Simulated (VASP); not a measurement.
# GaAs (Imm2) in VASP: a series of runs

The runs below take GaAs through relaxation of cell and atoms, electrostatic potential, with LDA.

All numbers are computed with VASP 6.6.1; they aren't measurements. Logs are shortened: lines on timing, memory, paths and dates and some standing lists are left out, and cuts for length are marked.

### 1 The crystal as given

The structure is orthorhombic, space group Imm2 (No. 44). Conventional cell: a = 4.036 Å, b = 4.102 Å, c = 5.708 Å, α = 90.00°, β = 90.00°, γ = 90.00°. Ga (site symmetry mm2) has 4 As at 2.47 to 2.50 Å as nearest neighbours. As (site symmetry mm2) is surrounded by 4 Ga at 2.47 to 2.50 Å.

The cell was built by a generator and isn't the measured one.

### 2 Relaxation of cell and atoms, LDA

INCAR

```
SYSTEM = GaAs
  PREC = Accurate
  ENCUT = 600
  EDIFF = 1E-6
  ISMEAR = 0
  SIGMA = 0.02
  LREAL = .False.
  LASPH = .True.
  NELM = 80
  ALGO = Fast
  ISIF = 3
  LWAVE = .False.
  LCHARG = .False.
  IBRION = 2
  NSW = 60
  EDIFFG = -0.02
  LATTICE_CONSTRAINTS = .FALSE. .FALSE. .TRUE.
```

KPOINTS

```
Automatic mesh
0
Gamma
  8 6 7
  0 0 0
```

POSCAR

```
GaAs
1.0
    4.0358357053      0.0000000000      0.0000000000
    0.0000000000      5.7075335900      0.0000000000
    0.0000000000      0.0000000000      4.1024788176
Ga As
2 2
Direct
    0.0000000000      0.0000000000      0.0000000000
    0.5000000000      0.5000000000      0.5000000000
    0.0000000000      0.2500000000      0.5000000000
    0.5000000000      0.7500000000      0.0000000000
```

Potentials or basis: VASP PAW LDA potentials, release 64 (Ga_d, As).

Launch:

```sh
$ cat potpaw_LDA.64/Ga_d/POTCAR potpaw_LDA.64/As/POTCAR > POTCAR
$ mpirun -np 1 vasp_std > vasp.out
```

OUTCAR:

```text
SYSTEM = GaAs
   PREC = Accurate
   ENCUT = 600
   EDIFF = 1E-6
   ISMEAR = 0
   LREAL = .False.
   LASPH = .True.
   NELM = 80
   ISIF = 3
   IBRION = 2
   NSW = 60
   EDIFFG = -0.02

 ion  position               nearest neighbor table
   1  0.000  0.000  0.000-   4 2.47   4 2.47   3 2.50   3 2.50
   2  0.500  0.500  0.500-   3 2.47   3 2.47   4 2.50   4 2.50
   3  0.000  0.250  0.500-   2 2.47   2 2.47   1 2.50   1 2.50
   4  0.500  0.750  0.000-   1 2.47   1 2.47   2 2.50   2 2.50

  LATTYP: Found a simple orthorhombic cell.
 ALAT       =     4.0358357053
 B/A-ratio  =     1.0165128408
 C/A-ratio  =     1.4142135624

  Lattice vectors:

 A1 = (  -4.0358357053,   0.0000000000,   0.0000000000)
 A2 = (   0.0000000000,   0.0000000000,   4.1024788176)
 A3 = (   0.0000000000,   5.7075335900,   0.0000000000)

Analysis of symmetry for initial positions (statically):
=====================================================================
 Subroutine PRICEL returns following result:

  LATTYP: Found a body centered orthorhombic cell.
 ALAT       =     4.0358357053
 B/A-ratio  =     1.0165128408
 C/A-ratio  =     1.4142135624

  Lattice vectors:

 A1 = (   2.0179178526,   2.8537667950,   2.0512394088)
 A2 = (  -2.0179178526,   2.8537667950,  -2.0512394088)
 A3 = (  -2.0179178527,  -2.8537667950,   2.0512394088)

   2 primitive cells build up your supercell.

 Routine SETGRP: Setting up the symmetry group for a
 simple orthorhombic supercell.

 Subroutine GETGRP returns: Found  4 space group operations
 (whereof  4 operations were pure point group operations)
 out of a pool of  8 trial point group operations.

The static configuration has the point symmetry C_2v.

Analysis of symmetry for dynamics (positions and initial velocities):
=====================================================================
 Subroutine PRICEL returns following result:

  LATTYP: Found a body centered orthorhombic cell.
 ALAT       =     4.0358357053
 B/A-ratio  =     1.0165128408
 C/A-ratio  =     1.4142135624

  Lattice vectors:

 A1 = (   2.0179178526,   2.8537667950,   2.0512394088)
 A2 = (  -2.0179178526,   2.8537667950,  -2.0512394088)
[... 109 lines left out ...]
   ENCUT  =  600.0 eV  44.10 Ry    6.64 a.u.   8.06 11.40  8.19*2*pi/ulx,y,z
   NELM   =     80;   NELMIN=  2; NELMDL= -5     # of ELM steps
   EDIFF  = 0.1E-05   stopping-criterion for ELM
   LREAL  =      F    real-space projection
   EDIFFG = -.2E-01   stopping-criterion for IOM
   NSW    =     60    number of steps for IOM
   IBRION =      2    ionic relax: 0-MD 1-quasi-New 2-CG
   NFREE  =      1    steps in history (QN), initial steepest desc. (CG)
   ISIF   =      3    stress and relaxation
   ISYM   =      2    0-nonsym 1-usesym 2-fastsym
   POTIM  = 0.5000    time-step for ionic-motion
   TEBEG  =    0.0;   TEEND  =   0.0 temperature during run
   PSTRESS=    0.0 pullay stress
   NELECT =      36.0000    total number of electrons
   NUPDOWN=      -1.0000    fix difference up-down
   EMIN   =  10.00;   EMAX   =-10.00  energy-range for DOS
   EFERMI =   0.00;   METHOD = LEGACY
   ISMEAR =     0;   SIGMA  =   0.02  broadening in eV -4-tet -1-fermi 0-gaus
   EFERMI_NEDOS =   21; number of points for ismear=-14 and -15
   IALGO  =     68    algorithm
   IMIX   =      4    mixing-type and parameters
     AMIX     =   0.40;   BMIX     =  1.00
     AMIX_MAG =   1.60;   BMIX_MAG =  1.00
  volume/ion in A,a.u.               =      23.62       159.43
  Fermi-wavevector in a.u.,A,eV,Ry     =   1.186769  2.242668 19.162730  1.408421
  Thomas-Fermi vector in A             =   2.322935
   LORBIT       =      0    0 simple, 1 ext, 2 COOP (PROOUT), +10 PAW based schemes
   GGA     = CA    functional components
   LHFCALC =     F    Hartree Fock is set to
   AEXX    =    0.0000 exact exchange contribution
   IVDW    =     0    specifies the selected vdW correction
   LEPSILON=     F    determine dielectric tensor
   LRPA    =     F    only Hartree local field effects (RPA)
 conjugate gradient relaxation of ions
 non-spin polarized calculation
 RMM-DIIS sequential band-by-band and
 Gauss-broadening in eV      SIGMA  =   0.02
  energy-cutoff  :      600.00
  volume of cell :       94.50
 maximum number of plane-waves:      3188
   NGX = 17   NGY = 23   NGZ = 17

--------------------------------------- Ionic step        1  -------------------------------------------

 number of electron      36.0000023 magnetization

 Free energy of the ion-electron system (eV)
  ---------------------------------------------------
  ext. energy  EPLUGINS =         0.00000000
  ---------------------------------------------------
  free energy    TOTEN  =       -19.18581521 eV

  energy without entropy =      -19.18580011  energy(sigma->0) =      -19.18580766

------------------------ aborting loop because EDIFF is reached ----------------------------------------

  FORCE on cell =-STRESS in cart. coord.  units (eV):
  Direction    XX          YY          ZZ          XY          YZ          ZX
  --------------------------------------------------------------------------------------
  -------------------------------------------------------------------------------------
  Total       -1.9766003     -2.3543888     -3.1642378      0.0000000      0.0000000      0.0000000
  in kB      -33.5120606    -39.9172358    -53.6477353      0.0000000      0.0000000      0.0000000
  external PRESSURE =     -42.3590105 kB  Pullay stress =       0.0000000 kB
[... 139 lines left out ...]
--------------------------------------- Ionic step        5  -------------------------------------------

 number of electron      36.0000008 magnetization

 Free energy of the ion-electron system (eV)
  ---------------------------------------------------
  ext. energy  EPLUGINS =         0.00000000
  ---------------------------------------------------
  free energy    TOTEN  =       -19.25314205 eV

  energy without entropy =      -19.25314205  energy(sigma->0) =      -19.25314205

 E-fermi :   3.9830     XC(G=0):  -9.8982

 val. band max:        3.8902938877   @ k =   0.0000   0.0000   0.0000
 cond. band min:       4.0687283575   @ k =   0.0000   0.0000   0.0000
 fundamental gap:      0.1784344698
 Fermi energy:         3.9830169409

 k-point     1 :       0.0000    0.0000    0.0000
  band No.  band energies     occupation
      1     -11.2600      2.00000
      2     -11.1553      2.00000
      3     -11.1528      2.00000
      4     -11.1524      2.00000
      5     -11.1073      2.00000
      6     -11.1035      2.00000
[... 589 lines left out ...]
     21       7.5267      0.00000
     22       8.7306      0.00000

 [... further k-points ...]
[... 5 lines left out ...]
  --------------------------------------------------------------------------------------
  -------------------------------------------------------------------------------------
  Total       -1.6847774     -1.3797532     -0.0085783      0.0000000      0.0000000      0.0000000
  in kB      -29.7762087    -24.3853104     -0.1516108      0.0000000      0.0000000      0.0000000
  external PRESSURE =     -18.1043766 kB  Pullay stress =       0.0000000 kB
[... 19 lines left out ...]
  FREE ENERGIE OF THE ION-ELECTRON SYSTEM (eV)
  ---------------------------------------------------
  free  energy   TOTEN  =       -19.2531420509 eV

  energy  without entropy=      -19.2531420509  energy(sigma->0) =      -19.25314205

 reached required accuracy - stopping structural energy minimisation
```

Run time: 6.6 min. Hardware: 1 thread of Intel Xeon Platinum 8375C at 2.90GHz (Ice Lake), shared host; peak memory 0.34 GiB.

What came out:

```
Free energy                            : -19.2531 eV
Relaxed volume                         : 22.66 Å³/atom
Relaxed cell                           : a = 4.036 Å, b = 5.708 Å, c = 3.936 Å, α = 90.00°, β = 90.00°, γ = 90.00°
Space group after relaxing (to 0.05 Å) : Imm2 (No. 44)
Energy gained by relaxing              : 16.8 meV/atom
Ionic steps                            : 5
Pressure after relaxing                : -1.8 GPa
Largest force after relaxing           : 0.008 eV/Å
Band gap on the k mesh                 : 0.18 eV
```

Forces in eV/Å, atoms in the order of the input:
```
Ga   0.000 -0.008  0.000
Ga   0.000 -0.008  0.000
As   0.000  0.008  0.000
As   0.000  0.008  0.000
```

Step by step:
```
step  energy change (eV)  largest force (eV/Å)  pressure (GPa)  volume (Å³)
   1              0.0000                0.0874           -4.24        94.50
   2             -0.0615                0.2223           -1.94        90.89
   3             -0.0617                0.2007           -2.05        91.08
   4             -0.0668                0.0588           -1.89        90.77
   5             -0.0673                0.0084           -1.81        90.65
```

Final structure:
```cif
data_structure
_symmetry_space_group_name_H-M 'P 1'
_symmetry_Int_Tables_number 1
_cell_length_a 4.0358
_cell_length_b 5.7075
_cell_length_c 3.9355
_cell_angle_alpha 90.000
_cell_angle_beta 90.000
_cell_angle_gamma 90.000
_cell_volume 90.65
loop_
_atom_site_label
_atom_site_type_symbol
_atom_site_fract_x
_atom_site_fract_y
_atom_site_fract_z
_atom_site_occupancy
Ga1 Ga 0.00000 0.99850 0.00000 1
Ga2 Ga 0.50000 0.49850 0.50000 1
As1 As 0.00000 0.25150 0.50000 1
As2 As 0.50000 0.75150 0.00000 1
```

Levels at points of the mesh, in eV from the valence-band top:
| k point | band 14 | band 15 | band 16 | band 17 | band 18 | band 19 | band 20 | band 21 | band 22 |
| --- | --- | --- | --- | --- | --- | --- | --- | --- | --- |
| (0.00, 0.00, 0.00) | -2.88 | -2.59 | -0.19 | -0.18 | 0.00 | 0.18 | 1.17 | 1.63 | 3.40 |
| (0.50, 0.00, 0.00) | -5.83 | -3.56 | -3.56 | -1.18 | -1.18 | 2.73 | 2.73 | 5.41 | 5.41 |
| (0.00, 0.50, 0.00) | -4.32 | -1.90 | -1.90 | -1.63 | -1.63 | 1.81 | 1.81 | 3.03 | 3.03 |
| (0.50, 0.50, 0.00) | -6.81 | -1.29 | -1.29 | -1.11 | -1.11 | 0.84 | 0.84 | 4.45 | 4.45 |

Expect the measured gap to be larger: semilocal functionals such as LDA lack the derivative discontinuity.

(Continued in part 2 of 2.)
